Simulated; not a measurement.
**BiIrSe: reading a single point**

```
CELL_PARAMETERS angstrom
6.37831 0.00000 0.00000
0.00000 6.37831 0.00000
0.00000 0.00000 6.37831
ATOMIC_POSITIONS crystal
Ir 0.99330 0.26120 0.00220
Ir 0.00670 0.73880 0.50220
Ir 0.50670 0.26120 0.50220
Ir 0.49330 0.73880 0.00220
Bi 0.37760 0.62760 0.37760
Bi 0.62240 0.37240 0.87760
Bi 0.12240 0.62760 0.87760
Bi 0.87760 0.37240 0.37760
Se 0.62240 0.87240 0.62240
Se 0.37760 0.12760 0.12240
Se 0.87760 0.87240 0.12240
Se 0.12240 0.12760 0.62240
```

Level: PBE, no spin polarisation; 420 eV; 6×6×6 Γ-centred mesh; fermi-dirac occupations (width 0.1 eV); the program, fixed geometry.

Task: Which atom feels the largest force, and which way?

Result: The largest is on Ir1 (and as large on other atoms): 3.09 eV/Å, components (1.47, -2.70, -0.29). It makes 130° with the line to a nearest neighbour, Bi6 at 2.59 Å.

Task: Which orbitals make up the band edges?

Result: Within 0.7 eV of the edges, the states project mainly on Ir d (43 %), Se p (32 %) and Bi p (19 %) below the gap and on Ir d (48 %), Se p (20 %) and Bi p (13 %) above it.

Task: Metal or insulator? Give the gap.

Result: The gap is 0.61 eV, indirect (the least direct gap found is 1.05 eV). A semilocal functional usually gives too small a gap.

Task: What is the formation energy?

Result: -0.10 eV an atom against the elements' usual phases (free molecules for gases, crystals otherwise, with no correction for O₂ or N₂), so it is bound against them; other compounds may still compete. Relaxing would lower it.

Origin: a known structure type with other elements, at an estimated volume, so it need not be a known compound. Caveats: no spin-orbit coupling, which can shift this gap by tenths of an eV; atoms or cell far from equilibrium.

Cost: the run behind this (12 atoms in its input) took 7.1 min on one thread (processor not recorded). The program was a development build.
